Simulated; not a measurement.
## Si, simple cubic: geometry optimisation

All numbers below come from DFT, r2SCAN, plane waves (500 eV) with PAW, scalar-relativistic. (PAW data from PBE, frozen cores regenerated.)

k-point mesh 12×12×12, Fermi-Dirac smearing 0.1 eV, no spin polarisation. Cell and atoms relax.

Starting structure:

```
Si
1.0
     2.53117    0.00000    0.00000
     0.00000    2.53117    0.00000
     0.00000    0.00000    2.53117
Si
1
Direct
  0.00000 0.00000 0.00000
```

Q: What cell does the relaxation end in?

A: Pm-3m with a = 2.523 Å; 16.05 Å³ per atom against 16.22 at the start (-1.0 %).

Q: How much energy does the relaxation gain?

A: 0.5 meV per atom.

Path of the relaxation (the plane waves are chosen anew near the end, which can shift the energy a little):

| step | E − E(final) (meV/atom) | V (Å³/atom) | P (GPa) | max force (eV/Å) |
| --- | --- | --- | --- | --- |
| 0 | 0.53 | 16.217 | -1.03 | 0.000 |
| 1 | 0.02 | 16.087 | -0.22 | 0.000 |
| 2 | -0.01 | 16.054 | 0.00 | 0.000 |
| 3 | 0.00 | 16.054 | 0.01 | 0.000 |

Time and hardware: the r2SCAN relaxation behind this took 7.9 s on one thread of Intel Xeon Platinum 8259CL (Skylake/Cascade Lake). Command: `dft run input.yaml --threads 1 --pin off --max-ram 3584MiB --backend cpu --events-out ev --progress --plain --runs-dir out`. The host was shared, so the time is rough. The program was a development build.
